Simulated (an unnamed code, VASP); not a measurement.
# Ni in VASP and in the unnamed code

INCAR

```
SYSTEM = Ni
PREC = Accurate ; ENCUT = 520
EDIFF = 1E-6 ; ISMEAR = -1
SIGMA = 0.1 ; LREAL = .False.
LASPH = .True. ; NELM = 100
ALGO = Normal ; ISIF = 2
LWAVE = .False. ; LCHARG = .False.
GGA = PE ; NBANDS = 17
```

KPOINTS

```
Automatic mesh
0
Gamma
  8 8 5
  0 0 0
```

The input POSCAR:

```
Ni
1.0
    1.2790130000      2.2153140000      0.0000000000
   -1.2790130000      2.2153140000      0.0000000000
    0.0000000000      0.0000000000      4.0054760000
Ni
2
Direct
    0.3333300000      0.3333400000      0.2500000000
    0.6666600000      0.6666700000      0.7500000000
```

Input for the unnamed code:

```yaml
crystal:
  lattice:
    - [1.279013, 2.215314, 0.0]
    - [-1.279013, 2.215314, 0.0]
    - [0.0, 0.0, 4.005476]
  atoms:
    - { symbol: Ni, position: [0.33333, 0.33334, 0.25] }
    - { symbol: Ni, position: [0.66666, 0.66667, 0.75] }
  symmetry: { tolerance: 0.0003 }
kpoints:
  mp_grid: { grid: [8, 8, 5], shift: [0, 0, 0] }
magnetization:
  spin_polarized: false
scf:
  occupations: { method: fermi_dirac }
hamiltonian:
  pseudopotentials: { kind: paw }
  xc: pbe
basis:
  ecutwfc: 420
output:
  forces: true
  stress: true
  eigenvalues: true
accuracy: high
```

The cell was built by a generator and needn't be a form met in nature.

Alike in both runs: task single point; functional PBE; k mesh 8 × 8 × 5; no spin polarisation.

|  | VASP | unnamed code |
| --- | --- | --- |
| version | VASP 6.6.1 | unnamed code |
| potentials or method | VASP PAW PBE potentials, release 64 (Ni) | PAW plane waves |
| plane-wave cutoff (eV) | 520 | 420 |
| occupations | fermi-dirac, width 0.1 eV | fermi-dirac |
| valence electrons in the cell | 20 | 36 |

```tsv
	VASP	unnamed code	unnamed code less VASP
gap on the k mesh at the Fermi level (eV)	none	none	-
pressure (GPa)	-6.7	-6.8	-0.10
largest component of the traceless stress (GPa)	4.81	4.96	+0.145
```

A gap of «none» marks a metal or a gap that the smearing closes. The two sets of potentials don't hold the same shells in valence. The unnamed code warned: «structure_snapped_to_symmetry».

Caveats: the run has no spin polarisation. Spin polarisation is off, so any magnetic state and its effect on volume and gap are missing.

Run times:

- unnamed code: 0.74 s of wall time on 1 thread of an Intel Xeon Platinum 8488C (Sapphire Rapids), started by `dft run input.yaml --threads 1 --pin off --max-ram 2560MiB --backend cpu --events-out ev --progress --plain --runs-dir out`.

Each time is that of a single run on a host shared with other jobs, which can slow it. A time includes anything else that the run computed. The unnamed code was a development build.
